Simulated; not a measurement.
# Na3ClO: response at fixed volumes, part 2 of 2

Aim: for Na3ClO, find the volume at zero pressure and see how it responds at chosen volumes.

DFT PBE, scalar-relativistic, plane waves, PAW. Earlier steps stand in the parts before. This is a trial structure built by rule; it need not be a known or stable form of this composition.

### 6 Elastic constants at 0.936 V0

The input, input.yaml:

```yaml
crystal:
  lattice:
    - [4.4259, 0.0, 0.0]
    - [0.0, 4.4259, 0.0]
    - [0.0, 0.0, 4.4259]
  atoms:
    - { symbol: Cl, position: [0.0, 0.0, 0.0] }
    - { symbol: O, position: [0.5, 0.5, 0.5] }
    - { symbol: Na, position: [0.5, 0.5, 0.0] }
    - { symbol: Na, position: [0.5, 0.0, 0.5] }
    - { symbol: Na, position: [0.0, 0.5, 0.5] }
basis:
  ecutwfc: 420
kpoints:
  mp_grid: { grid: [6, 6, 6] }
hamiltonian:
  xc: pbe
scf:
  occupations: { method: fixed }
output:
  forces: true
  stress: true
  eigenvalues: true
elastic:
  mode: relaxed_ion
  stencil: two_point
```

The run is started by

```sh
$ dft run input.yaml --threads 1 --pin off --max-ram 1228MiB --backend cpu --events-out ev --progress --plain --runs-dir out
```

The log of the run:

```text
Warning: RAYON_NUM_THREADS=1 ignored (pool sized by the plan → 1); use --threads N
Engine: dft, aarch64-unknown-linux-gnu
Pseudopotentials: kind: paw
Pseudopotential: Cl, paw, valence charge 7, recommended cutoff 420 eV (normal), Cl.paw
Pseudopotential: O, paw, valence charge 6, recommended cutoff 420 eV (normal), O.paw
Pseudopotential: Na, paw, valence charge 9, recommended cutoff 420 eV (normal), Na.paw
Functional definition: PBE
  parameter kappa = 0.804
  parameter beta = 0.06672455060314922
  exchange = pbe_x(kappa = kappa, mu = beta*pi^2/3)
  correlation = pbe_c(beta = beta)
Crystal: 5 atoms, lattice volume = 86.697 Å³
Basis set: ecut = 420 eV, 1743 PW (Γ), exchange–correlation on 60×60×60 points (8 copies of the dense FFT grid, shifted against one another)
Bands: 25, of which v1, the nominal top of the filled ones, is band 20 counted from 1 (19 counted from 0)
Symmetry: 48 space group operations
Space group: Pm-3m (ITA 221), of the structure as read, at distance tolerance 4.4e-5 Å
k-points: 20 of 216
Non-local potential: Cl, projectors of the file, l = 0: 2, l = 1: 2, l = 2: 2
Non-local potential: O, projectors of the file, l = 0: 2, l = 1: 2, l = 2: 1
Non-local potential: Na, projectors of the file, l = 0: 3, l = 1: 2, l = 2: 1
PAW form: soft (Blöchl's): semilocal exchange-correlation on the pseudo side does not see the compensation charge
PAW one-centre angular grid: Cl, 110 points (default); XC on 64 Gauss nodes
PAW one-centre angular grid: O, 110 points (default); XC on 64 Gauss nodes
PAW one-centre angular grid: Na, 110 points (default); XC on 64 Gauss nodes
Initial density: superposition of atomic densities (neutral atoms: chi_scale 0, normalization atom), corrected by the library's trained network
Initial wavefunctions: pseudopotential atomic-orbital guess
Functional: x = pbe(κ = 0.804, μ = 0.2195149727645171), c = pbe(β = 0.06672455060314922)
SCF iter   1: F=—  HF=-6110.920649 eV  |F-HF|=—  |Δ(HF+E_count)|=         —  Δρ=1.66e-3  dr2=4.88e-3  ethr=1.77e-3  ⟨swp⟩=4.5  Hψ=1765  notcnv=0  defer=55
preconditioner: auto → Resta (q_TF=auto, 2.398 Å⁻¹)  ε∞=2.3  [insulator: Δε(μ)=2.327 eV  Ē_g=20.674 eV  n_scr=18 (ndim 8)  ℏωp=23.3 eV  f_vac=0.059  ε∞_Penn≈2.3]
SCF iter   2: F=—  HF=-6110.918283 eV  |F-HF|=—  |Δ(HF+E_count)|=   2.37e-3  Δρ=1.53e-3  dr2=1.31e-3  ethr=1.22e-5  ⟨swp⟩=2.1  Hψ=845  notcnv=0  defer=57
SCF iter   3: F=—  HF=-6110.918122 eV  |F-HF|=—  |Δ(HF+E_count)|=   1.60e-4  Δρ=3.90e-4  dr2=2.95e-4  ethr=3.28e-6  ⟨swp⟩=2.0  Hψ=649  notcnv=0  defer=56
SCF iter   4: F=—  HF=-6110.918166 eV  |F-HF|=—  |Δ(HF+E_count)|=   4.38e-5  Δρ=1.96e-4  dr2=3.58e-5  ethr=7.39e-7  ⟨swp⟩=2.0  Hψ=642  notcnv=0  defer=57
SCF iter   5: F=—  HF=-6110.919634 eV  |F-HF|=—  |Δ(HF+E_count)|=   1.47e-3  Δρ=8.03e-5  dr2=6.64e-6  ethr=8.95e-8  ⟨swp⟩=2.0  Hψ=880  notcnv=0  defer=20
SCF iter   6: F=—  HF=-6110.919643 eV  |F-HF|=—  |Δ(HF+E_count)|=   8.81e-6  Δρ=1.70e-5  dr2=1.31e-7  ethr=1.66e-8  ⟨swp⟩=2.1  Hψ=806  notcnv=0  defer=20
SCF iter   7: F=—  HF=-6110.919636 eV  |F-HF|=—  |Δ(HF+E_count)|=   6.19e-6  Δρ=4.27e-6  dr2=1.52e-8  ethr=3.26e-10  ⟨swp⟩=2.0  Hψ=878  notcnv=0  defer=20
SCF iter   8: F=—  HF=-6110.919636 eV  |F-HF|=—  |Δ(HF+E_count)|=   6.34e-9  Δρ=1.33e-6  dr2=1.72e-9  ethr=3.80e-11  ⟨swp⟩=2.0  Hψ=640  notcnv=0  defer=20
SCF iter   9: F=—  HF=-6110.919636 eV  |F-HF|=—  |Δ(HF+E_count)|=  5.24e-10  Δρ=3.07e-7  dr2=3.70e-11  ethr=4.30e-12  ⟨swp⟩=2.0  Hψ=597  notcnv=0  defer=20
SCF iter  10: F=—  HF=-6110.919636 eV  |F-HF|=—  |Δ(HF+E_count)|=  8.55e-11  Δρ=4.29e-8  dr2=6.96e-13  ethr=9.24e-14 (applied; sched 1.00e-12)  ⟨swp⟩=2.2  Hψ=849  notcnv=0  defer=20
SCF iter  11: F=-6110.919636 eV  HF=-6110.919636 eV  |F-HF|=2.73e-12  |Δ(HF+E_count)|=  9.09e-13  Δρ=9.05e-9  dr2=6.65e-14  ethr=1.00e-12  ⟨swp⟩=9.1  Hψ=2140  notcnv=0
SCF 1 converged in 11 iterations: F = -6110.919636 eV  dr2 = 6.65e-14
Crystal: 5 atoms, lattice volume = 86.524 Å³
Symmetry: 16 space group operations
k-points: 40 of 216
Initial density: handed on by an earlier stage of this run
Initial wavefunctions: those handed on with the density
iter 1 solved again at ethr=1.59e-7 eV; its pass at ethr=3.10e-3 eV (dr2=6.37e-5 eV) is discarded
SCF iter   1: F=—  HF=-6110.915082 eV  |F-HF|=—  |Δ(HF+E_count)|=         —  Δρ=2.17e-4  dr2=6.00e-5  ethr=1.59e-7  ⟨swp⟩=2.0  Hψ=4379  notcnv=0  defer=91
preconditioner: auto → Resta (q_TF=auto, 2.399 Å⁻¹)  ε∞=2.3  [insulator: Δε(μ)=2.275 eV  Ē_g=20.670 eV  n_scr=18 (ndim 8)  ℏωp=23.3 eV  f_vac=0.067  ε∞_Penn≈2.3]
SCF iter   2: F=—  HF=-6110.916521 eV  |F-HF|=—  |Δ(HF+E_count)|=   1.44e-3  Δρ=1.52e-4  dr2=1.51e-5  ethr=1.50e-7  ⟨swp⟩=2.0  Hψ=1422  notcnv=0  defer=43
SCF iter   3: F=—  HF=-6110.916515 eV  |F-HF|=—  |Δ(HF+E_count)|=   6.26e-6  Δρ=4.85e-5  dr2=3.31e-6  ethr=3.77e-8  ⟨swp⟩=2.0  Hψ=1240  notcnv=0  defer=40
SCF iter   4: F=—  HF=-6110.916520 eV  |F-HF|=—  |Δ(HF+E_count)|=   5.67e-6  Δρ=1.69e-5  dr2=4.38e-7  ethr=8.27e-9  ⟨swp⟩=1.8  Hψ=1005  notcnv=0  defer=40
SCF iter   5: F=—  HF=-6110.916520 eV  |F-HF|=—  |Δ(HF+E_count)|=   5.19e-8  Δρ=3.92e-6  dr2=1.67e-8  ethr=1.09e-9  ⟨swp⟩=2.1  Hψ=1238  notcnv=0  defer=40
SCF iter   6: F=—  HF=-6110.916520 eV  |F-HF|=—  |Δ(HF+E_count)|=   1.57e-8  Δρ=8.32e-7  dr2=5.06e-10  ethr=4.17e-11  ⟨swp⟩=2.7  Hψ=1566  notcnv=0  defer=40
SCF iter   7: F=—  HF=-6110.916520 eV  |F-HF|=—  |Δ(HF+E_count)|=  4.83e-10  Δρ=2.51e-7  dr2=4.25e-11  ethr=1.27e-12  ⟨swp⟩=2.0  Hψ=1758  notcnv=0  defer=40
SCF iter   8: F=—  HF=-6110.916520 eV  |F-HF|=—  |Δ(HF+E_count)|=  7.09e-11  Δρ=7.54e-8  dr2=4.15e-12  ethr=1.06e-13 (applied; sched 1.00e-12)  ⟨swp⟩=2.0  Hψ=1667  notcnv=0  defer=40
SCF iter   9: F=-6110.916520 eV  HF=-6110.916520 eV  |F-HF|=9.09e-13  |Δ(HF+E_count)|=  9.09e-13  Δρ=1.21e-8  dr2=9.20e-14  ethr=1.00e-12  ⟨swp⟩=3.0  Hψ=4359  notcnv=0
SCF 2 converged in 9 iterations: F = -6110.916520 eV  dr2 = 9.20e-14
Crystal: 5 atoms, lattice volume = 86.871 Å³
iter 1 solved again at ethr=1.60e-9 eV; its pass at ethr=3.10e-3 eV (dr2=6.39e-7 eV) is discarded
SCF iter   1: F=—  HF=-6110.920359 eV  |F-HF|=—  |Δ(HF+E_count)|=         —  Δρ=1.75e-4  dr2=6.54e-7  ethr=1.60e-9  ⟨swp⟩=2.4  Hψ=4030  notcnv=0  defer=45
preconditioner: auto → Resta (q_TF=auto, 2.397 Å⁻¹)  ε∞=2.3  [insulator: Δε(μ)=2.258 eV  Ē_g=20.655 eV  n_scr=18 (ndim 8)  ℏωp=23.2 eV  f_vac=0.069  ε∞_Penn≈2.3]
SCF iter   2: F=—  HF=-6110.922417 eV  |F-HF|=—  |Δ(HF+E_count)|=   2.06e-3  Δρ=8.82e-5  dr2=1.74e-7  ethr=1.60e-9  ⟨swp⟩=3.0  Hψ=1880  notcnv=0  defer=45
SCF iter   3: F=—  HF=-6110.922583 eV  |F-HF|=—  |Δ(HF+E_count)|=   1.66e-4  Δρ=3.41e-5  dr2=2.59e-8  ethr=4.36e-10  ⟨swp⟩=2.0  Hψ=1625  notcnv=0  defer=45
SCF iter   4: F=—  HF=-6110.922612 eV  |F-HF|=—  |Δ(HF+E_count)|=   2.89e-5  Δρ=3.46e-6  dr2=9.12e-9  ethr=6.47e-11  ⟨swp⟩=2.0  Hψ=1634  notcnv=0  defer=47
SCF iter   5: F=—  HF=-6110.922612 eV  |F-HF|=—  |Δ(HF+E_count)|=   2.34e-8  Δρ=1.05e-6  dr2=6.21e-10  ethr=2.28e-11  ⟨swp⟩=2.0  Hψ=1240  notcnv=0  defer=47
SCF iter   6: F=—  HF=-6110.922612 eV  |F-HF|=—  |Δ(HF+E_count)|=   4.26e-9  Δρ=2.42e-7  dr2=3.28e-11  ethr=1.55e-12  ⟨swp⟩=2.0  Hψ=1240  notcnv=0  defer=47
SCF iter   7: F=—  HF=-6110.922612 eV  |F-HF|=—  |Δ(HF+E_count)|=  1.96e-10  Δρ=8.24e-8  dr2=6.02e-12  ethr=8.20e-14 (applied; sched 1.00e-12)  ⟨swp⟩=2.0  Hψ=1604  notcnv=0  defer=48
SCF iter   8: F=—  HF=-6110.922612 eV  |F-HF|=—  |Δ(HF+E_count)|=  2.27e-11  Δρ=2.02e-8  dr2=1.16e-13  ethr=1.50e-14 (applied; sched 1.00e-12)  ⟨swp⟩=2.2  Hψ=1642  notcnv=0  defer=48
SCF iter   9: F=-6110.922612 eV  HF=-6110.922612 eV  |F-HF|=9.09e-13  |Δ(HF+E_count)|=    0.00e0  Δρ=7.71e-9  dr2=1.84e-14  ethr=1.00e-12  ⟨swp⟩=4.0  Hψ=2922  notcnv=0
SCF 3 converged in 9 iterations: F = -6110.922612 eV  dr2 = 1.84e-14
Symmetry: 8 space group operations
k-points: 52 of 216
iter 1 solved again at ethr=9.26e-9 eV; its pass at ethr=3.10e-3 eV (dr2=3.70e-6 eV) is discarded
SCF iter   1: F=—  HF=-6110.917577 eV  |F-HF|=—  |Δ(HF+E_count)|=         —  Δρ=1.65e-4  dr2=2.10e-6  ethr=9.26e-9  ⟨swp⟩=3.0  Hψ=5753  notcnv=0  defer=82
preconditioner: auto → Resta (q_TF=auto, 2.398 Å⁻¹)  ε∞=2.3  [insulator: Δε(μ)=2.263 eV  Ē_g=20.661 eV  n_scr=18 (ndim 8)  ℏωp=23.3 eV  f_vac=0.069  ε∞_Penn≈2.3]
SCF iter   2: F=—  HF=-6110.919487 eV  |F-HF|=—  |Δ(HF+E_count)|=   1.91e-3  Δρ=8.45e-5  dr2=7.45e-7  ethr=5.25e-9  ⟨swp⟩=2.0  Hψ=2288  notcnv=0  defer=109
SCF iter   3: F=—  HF=-6110.919636 eV  |F-HF|=—  |Δ(HF+E_count)|=   1.48e-4  Δρ=1.38e-5  dr2=9.23e-8  ethr=1.86e-9  ⟨swp⟩=2.1  Hψ=2130  notcnv=0  defer=143
SCF iter   4: F=—  HF=-6110.919635 eV  |F-HF|=—  |Δ(HF+E_count)|=   2.20e-7  Δρ=7.62e-6  dr2=1.20e-8  ethr=2.31e-10  ⟨swp⟩=2.1  Hψ=2080  notcnv=0  defer=145
SCF iter   5: F=—  HF=-6110.919636 eV  |F-HF|=—  |Δ(HF+E_count)|=   5.88e-7  Δρ=3.11e-6  dr2=5.02e-9  ethr=2.99e-11  ⟨swp⟩=2.3  Hψ=2009  notcnv=0  defer=145
SCF iter   6: F=—  HF=-6110.919636 eV  |F-HF|=—  |Δ(HF+E_count)|=   5.37e-8  Δρ=1.95e-6  dr2=2.22e-9  ethr=1.26e-11  ⟨swp⟩=2.0  Hψ=1613  notcnv=0  defer=145
SCF iter   7: F=—  HF=-6110.919636 eV  |F-HF|=—  |Δ(HF+E_count)|=   7.56e-9  Δρ=5.98e-7  dr2=2.05e-10  ethr=5.54e-12  ⟨swp⟩=2.0  Hψ=1408  notcnv=0  defer=145
SCF iter   8: F=—  HF=-6110.919636 eV  |F-HF|=—  |Δ(HF+E_count)|=  8.50e-10  Δρ=9.01e-8  dr2=5.12e-12  ethr=5.13e-13 (applied; sched 1.00e-12)  ⟨swp⟩=2.0  Hψ=1612  notcnv=0  defer=145
SCF iter   9: F=-6110.919636 eV  HF=-6110.919636 eV  |F-HF|=0.00e0  |Δ(HF+E_count)|=  1.18e-11  Δρ=1.06e-8  dr2=7.34e-14  ethr=1.00e-12  ⟨swp⟩=3.0  Hψ=5199  notcnv=0
SCF 4 converged in 9 iterations: F = -6110.919636 eV  dr2 = 7.34e-14
iter 1 solved again at ethr=1.26e-9 eV; its pass at ethr=3.10e-3 eV (dr2=5.03e-7 eV) is discarded
SCF iter   1: F=—  HF=-6110.917580 eV  |F-HF|=—  |Δ(HF+E_count)|=         —  Δρ=1.52e-4  dr2=5.07e-7  ethr=1.26e-9  ⟨swp⟩=2.3  Hψ=5106  notcnv=0  defer=57
preconditioner: auto → Resta (q_TF=auto, 2.398 Å⁻¹)  ε∞=2.3  [insulator: Δε(μ)=2.263 eV  Ē_g=20.660 eV  n_scr=18 (ndim 8)  ℏωp=23.3 eV  f_vac=0.069  ε∞_Penn≈2.3]
SCF iter   2: F=—  HF=-6110.919488 eV  |F-HF|=—  |Δ(HF+E_count)|=   1.91e-3  Δρ=7.67e-5  dr2=1.34e-7  ethr=1.26e-9  ⟨swp⟩=3.0  Hψ=2444  notcnv=0  defer=57
SCF iter   3: F=—  HF=-6110.919611 eV  |F-HF|=—  |Δ(HF+E_count)|=   1.23e-4  Δρ=3.15e-5  dr2=2.10e-8  ethr=3.35e-10  ⟨swp⟩=2.0  Hψ=2125  notcnv=0  defer=57
SCF iter   4: F=—  HF=-6110.919636 eV  |F-HF|=—  |Δ(HF+E_count)|=   2.51e-5  Δρ=1.82e-6  dr2=1.92e-9  ethr=5.26e-11  ⟨swp⟩=2.0  Hψ=2129  notcnv=0  defer=58
SCF iter   5: F=—  HF=-6110.919636 eV  |F-HF|=—  |Δ(HF+E_count)|=   1.64e-8  Δρ=1.10e-6  dr2=9.56e-10  ethr=4.80e-12  ⟨swp⟩=2.0  Hψ=1612  notcnv=0  defer=58
SCF iter   6: F=—  HF=-6110.919636 eV  |F-HF|=—  |Δ(HF+E_count)|=  4.67e-10  Δρ=3.71e-7  dr2=1.02e-10  ethr=2.39e-12  ⟨swp⟩=2.0  Hψ=1408  notcnv=0  defer=58
SCF iter   7: F=—  HF=-6110.919636 eV  |F-HF|=—  |Δ(HF+E_count)|=  1.25e-10  Δρ=1.13e-7  dr2=9.19e-12  ethr=2.55e-13 (applied; sched 1.00e-12)  ⟨swp⟩=2.0  Hψ=1612  notcnv=0  defer=58
SCF iter   8: F=—  HF=-6110.919636 eV  |F-HF|=—  |Δ(HF+E_count)|=  2.00e-11  Δρ=1.37e-8  dr2=1.66e-13  ethr=2.30e-14 (applied; sched 1.00e-12)  ⟨swp⟩=3.0  Hψ=2240  notcnv=0  defer=58
SCF iter   9: F=-6110.919636 eV  HF=-6110.919636 eV  |F-HF|=9.09e-13  |Δ(HF+E_count)|=  9.09e-13  Δρ=8.38e-10  dr2=6.90e-16  ethr=1.00e-12  ⟨swp⟩=4.0  Hψ=3898  notcnv=0
SCF 5 converged in 9 iterations: F = -6110.919636 eV  dr2 = 6.90e-16
SCF converged after 11 iterations
Free energy (F): -6110.919636 eV
Harris-Foulkes:  -6110.919636 eV  (|F-HF|=2.73e-12)
Internal energy: -6110.919636 eV  (E = F + TS)
E sigma→0 (E₀):  -6110.919636 eV
Fermi energy:    3.569745 eV
--- Per-component energies (eV) ---
  E_band       = -634.640889
  E_kinetic    = 701.953022
  E_local      = -4433.212581  (includes V_loc(G=0)·N_el)
  E_nonlocal   = 422.878705
  E_hartree    = 1597.605853
  E_xc         = -301.021710
  E_vxc        = -370.588021  (∫ρ·V_xc dr)
  E_paw        = -1606.334607  (= ΣΔE_a)
  E_vpaw       = -150.885969  (= ΣTr[D̂ρ^β])
  E_aug_tail   = 0.002256  (compensation charges beyond the density's cutoff)
  E_ewald      = -2492.790573
  E_smearing   = -0.000000  (= −TS)
  E_closure    = 0.000000  (closes the sum)
  Σ components = -6110.919636   (vs F -6110.919636, Δ=0.00e0)
--- Forces (eV/Å), atoms counted from 1 ---
  atom   1  Cl    -0.00000000     0.00000000    -0.00000000
  atom   2  O      0.00000000    -0.00000000     0.00000000
  atom   3  Na     0.00000000     0.00000000     0.00000000
  atom   4  Na    -0.00000000    -0.00000000    -0.00000000
  atom   5  Na     0.00000000    -0.00000000    -0.00000000
  max |Σ_I F_I| component: 6.07e-29 eV/Å
--- Stress (GPa, compression-positive) ---
        2.799212      -0.000000       0.000000
        0.000000       2.799212       0.000000
        0.000000      -0.000000       2.799212
  P = ⅓ Tr σ = 2.7992 GPa (27.992 kbar)
--- Band table (eV; the first three rows and the last of 20) ---
  k-point 0: bands = ["-46.5677", "-46.5460", "-46.5460", "-18.5920", "-18.5920", "-18.5920", "-18.5450", "-18.5450", "-18.5450", "-18.3301", "-18.3301", "-18.3301", "-11.2937", "-10.8713", "0.5875", "0.5875", "0.5875", "3.5697", "3.5697", "3.5697", "5.8346", "9.1251", "9.1251", "13.1568", "13.1568"]
  k-point 1: bands = ["-46.5664", "-46.5472", "-46.5460", "-18.5895", "-18.5878", "-18.5878", "-18.5467", "-18.5467", "-18.5457", "-18.3437", "-18.3323", "-18.3323", "-11.2595", "-10.8609", "0.4068", "0.6077", "0.6077", "3.3187", "3.5388", "3.5388", "6.3531", "9.2654", "9.4137", "12.7484", "12.7484"]
  k-point 2: bands = ["-46.5630", "-46.5505", "-46.5459", "-18.5832", "-18.5774", "-18.5774", "-18.5520", "-18.5520", "-18.5472", "-18.3722", "-18.3369", "-18.3369", "-11.1889", "-10.8420", "0.0836", "0.6493", "0.6493", "2.9410", "3.4750", "3.4750", "7.4178", "9.5925", "9.6674", "12.2452", "12.2452"]
  k-point 19: bands = ["-46.5530", "-46.5530", "-46.5530", "-18.6201", "-18.6201", "-18.6201", "-18.5960", "-18.5016", "-18.5016", "-18.5016", "-18.2767", "-18.2767", "-11.0912", "-10.5844", "0.1940", "0.1940", "0.1940", "2.8781", "2.8781", "2.8781", "10.2394", "10.2394", "10.2394", "11.3360", "11.3360"]
--- Elastic constants: 2 strain directions × 2 members + reference (group order 48) ---
  dense FFT box of the reference and of every strained cell: 30×30×30
  strains applied: 11, 23; error gains: componentwise 1.00 (the most a stress slope's error grows in a printed constant), spectral 1.73 (1 for all six strains in a standard setting)
  C = ∂σ_k/∂η_j (tension-positive GPa; Voigt order 11 22 33 23 13 12):
        92.679     20.160     20.160     -0.000     -0.000     -0.000
        20.160     92.679     20.160     -0.000     -0.000     -0.000
        20.160     20.160     92.679     -0.000     -0.000     -0.000
        -0.000      0.000     -0.000     21.361      0.000      0.000
         0.000     -0.000     -0.000      0.000     21.361      0.000
         0.000     -0.000     -0.000      0.000      0.000     21.361
  reference stress σ⁰ (GPa):     -2.799     -2.799     -2.799      0.000     -0.000     -0.000
  C* (energy form; C + prestress term) asymmetry max|C*_kj − C*_jk| = 7.105e-15 GPa — a small one proves nothing (zero by symmetry where the batch's group is 432, −43m or m−3m); a large one is finite-difference/SCF noise where every solve meets its electron count
  moduli (Voigt/Reuss/Hill, GPa): K = 44.33/44.33/44.33   G = 27.32/25.56/26.44   E = 66.17   ν = 0.251
  mechanically stable: yes (min eigenvalue of sym C = 21.36 GPa)
  strain η (Voigt 11):  stress-route row diagonal C_11 = 92.68 GPa, energy-path curvature d²(F+E_count+ΔE)/dδ²/Ω₀ = 93.24 GPa
         δ    σ_11 (GPa)             F (eV)   n_scf  n_hpsi   n_pw
    -2.000e-3      -2.9865       -6110.9165204       9   19190   1743   relax 0 steps, max|allowed force component| 3.60e-29 eV/Å
     2.000e-3      -2.6158       -6110.9226120       9   18377   1743   relax 0 steps, max|allowed force component| 9.51e-30 eV/Å
  strain η (Voigt 23):  stress-route row diagonal C_44 = 21.36 GPa, energy-path curvature d²(F+E_count+ΔE)/dδ²/Ω₀ = 23.36 GPa
         δ    σ_23 (GPa)             F (eV)   n_scf  n_hpsi   n_pw
    -2.000e-3      -0.0427       -6110.9196360       9   24820   1743   relax 0 steps, max|allowed force component| 1.89e-29 eV/Å
     2.000e-3       0.0427       -6110.9196360       9   23302   1743   relax 0 steps, max|allowed force component| 7.02e-30 eV/Å
```

Wall time 46 s (1 thread of an Arm CPU, shared host); peak memory 0.45 GiB.

The cell stands under 2.8 GPa, so these are stress–strain coefficients at that pressure.

What follows for a polycrystal (Hill averages; density 2.306 g/cm³):

| quantity | value |
| --- | --- |
| bulk modulus B | 44.3 GPa |
| shear modulus G | 26.4 GPa |
| B/G | 1.68 |
| universal anisotropy index | 0.34 |
| sound speeds v_l, v_t | 5874, 3386 m/s |
| Debye temperature Θ | 432 K |

Young's modulus by Cartesian direction:

```csv
direction,E (GPa)
"(1, 0, 0)",85
"(0, 1, 0)",85
"(0, 0, 1)",85
"(1, 1, 0)",61
"(1, 0, 1)",61
"(0, 1, 1)",61
"(1, 1, 1)",55
```

### 7 What came out

This closing draws on all 2 parts.

```
                                            quantity                     value
reference volume V0, last point of the coarse search  18.53 Å³/atom at 0.2 GPa
                           pressure, gap at 0.936 V0          2.8 GPa, 2.26 eV
             C11, C12, C44 (relaxed-ion at 0.936 V0)            93, 20, 21 GPa
            B, G, E (Hill) (relaxed-ion at 0.936 V0)            44, 26, 66 GPa
             Poisson ratio (relaxed-ion at 0.936 V0)                      0.25
                       Debye temperature at 0.936 V0                     432 K
```

The tensor at 0.936 V0 is positive definite (least eigenvalue 21 GPa), so the crystal resists every homogeneous strain. B/G = 1.68 lies under 1.75, which by Pugh's rule of thumb suggests brittle behaviour; Young's modulus ranges from about 55 to 85 GPa with direction.

These are semilocal Kohn-Sham gaps, which aren't the measured quantity. Such gaps usually fall short of the measured ones.
